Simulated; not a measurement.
Theory: DFT PBE, scalar-relativistic, plane waves, PAW. Settings: cutoff 420 eV, Γ-centred meshes spaced at most about 0.3 Å⁻¹, and about 0.25 Å⁻¹ or finer for metals (2π included), Gaussian smearing. No spin polarisation.

Temperature and zero-point effects are left out.

**Question.** Order these relaxed structures of Sn₃F₂ by energy, lowest first, with the energy over the lowest of them.
1.

```cif
data_structure
_symmetry_space_group_name_H-M 'I4/mmm'
_symmetry_Int_Tables_number 139
_cell_length_a 3.7661
_cell_length_b 3.7661
_cell_length_c 14.9106
_cell_angle_alpha 90.000
_cell_angle_beta 90.000
_cell_angle_gamma 90.000
_cell_volume 211.49
loop_
_atom_site_label
_atom_site_type_symbol
_atom_site_symmetry_multiplicity
_atom_site_Wyckoff_symbol
_atom_site_fract_x
_atom_site_fract_y
_atom_site_fract_z
_atom_site_occupancy
Sn1 Sn 4 e 0.00000 0.00000 0.35927 1
Sn2 Sn 2 a 0.00000 0.00000 0.00000 1
F1 F 4 d 0.00000 0.50000 0.25000 1
```

2.

```cif
data_structure
_symmetry_space_group_name_H-M 'I4/mmm'
_symmetry_Int_Tables_number 139
_cell_length_a 3.6244
_cell_length_b 3.6244
_cell_length_c 15.6772
_cell_angle_alpha 90.000
_cell_angle_beta 90.000
_cell_angle_gamma 90.000
_cell_volume 205.94
loop_
_atom_site_label
_atom_site_type_symbol
_atom_site_symmetry_multiplicity
_atom_site_Wyckoff_symbol
_atom_site_fract_x
_atom_site_fract_y
_atom_site_fract_z
_atom_site_occupancy
Sn1 Sn 4 e 0.00000 0.00000 0.35897 1
Sn2 Sn 2 a 0.00000 0.00000 0.00000 1
F1 F 4 e 0.00000 0.00000 0.21757 1
```

**Answer.** 1 (0 meV/atom), 2 (33 meV/atom). Forms: cell 1 I4/mmm; cell 2 I4/mmm. Counting F atoms around Sn (those within 1.25 times the shortest such distance or 1.15 times the sum of covalent radii; the shortest distance is added where it is long for a bond; a slash parts the counts of unlike sites): cell 1 has Sn 4 from 2.5 Å/8 from 4.2 Å; cell 2 has Sn 1/2 from 3.4 Å. Both come from invented guesses. The lowest form computed isn't among them: it has space group P-3m1 (No. 164), 23.3 Å³/atom and lies 28 meV/atom below the best shown.

Weakly bound directions are ill-defined at this level, which has no dispersion term (I4/mmm at 20.6 Å³/atom), and this can change margins and order among such cells. Cells relaxed within their symmetry can be saddle points. Some candidate types were left out of the draw beforehand, so a known form may be missing.
